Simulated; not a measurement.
## G0W0 run on LiHO (distorted cell)

Computed with G0W0@PBE, full frequency by contour deformation, hand-made PAW set at its accurate level (unnamed-code-dev).

Input:

```yaml
crystal:
  lattice:
    - [0.0, 2.1375, 2.1375]
    - [2.1375, 0.0, 2.1375]
    - [2.1375, 2.1375, 0.0]
  atoms:
    - { symbol: Li, position: [0, 0, 0] }
    - { symbol: O, position: [0.5, 0.52, 0.49] }
    - { symbol: H, position: [0.62, 0.64, 0.61] }
basis:
  precision: f64
  xc_grid: 2
kpoints:
  mp_grid: { grid: [3, 3, 3], shift: [0, 0, 0] }
hamiltonian:
  xc: pbe
  dispersion: none
  pseudopotentials: { kind: paw, source: dft, level: accurate }
magnetization:
  spin_polarized: false
scf:
  lower_state_search: "off"
  max_iter: 200
  occupations: { method: fixed }
  convergence: { dr2_threshold: "1e-10 eV" }
output: {}
gw:
  n_empty_bands: 126
  ecut_chi: 200
  ecutfock_ratio: 2
  qp_bands: [v1, c1]
  screening: { model: contour_deformation }
```

Linearised quasiparticle energies, zero at the top filled Kohn-Sham level among these points. VB is the top filled band, CB the lowest empty one. The wave cutoff came out at 1000 eV.

| k | band | ε_KS (eV) | Σx − Vxc (eV) | Σc (eV) | Z | ε_QP (eV) |
| --- | --- | --- | --- | --- | --- | --- |
| Γ | VB | 0.00 | -5.75 | 3.53 | 0.79 | -1.76 |
| Γ | CB | 5.84 | 5.26 | -3.66 | 0.85 | 7.19 |

The gap (direct at Γ) opens from 5.84 eV to 8.95 eV.

Electronic (ion-clamped) dielectric constant on this mesh, from the head of the inverse dielectric matrix: 2.7.

The cell is a model at fixed atoms and needn't be the relaxed known crystal. The mesh is coarse, so these are values at the stated settings, not converged ones. Band sums or response are cut, so the gap isn't at its basis limit. So coarse a mesh can screen too much or too little, which moves the G0W0 correction either way.
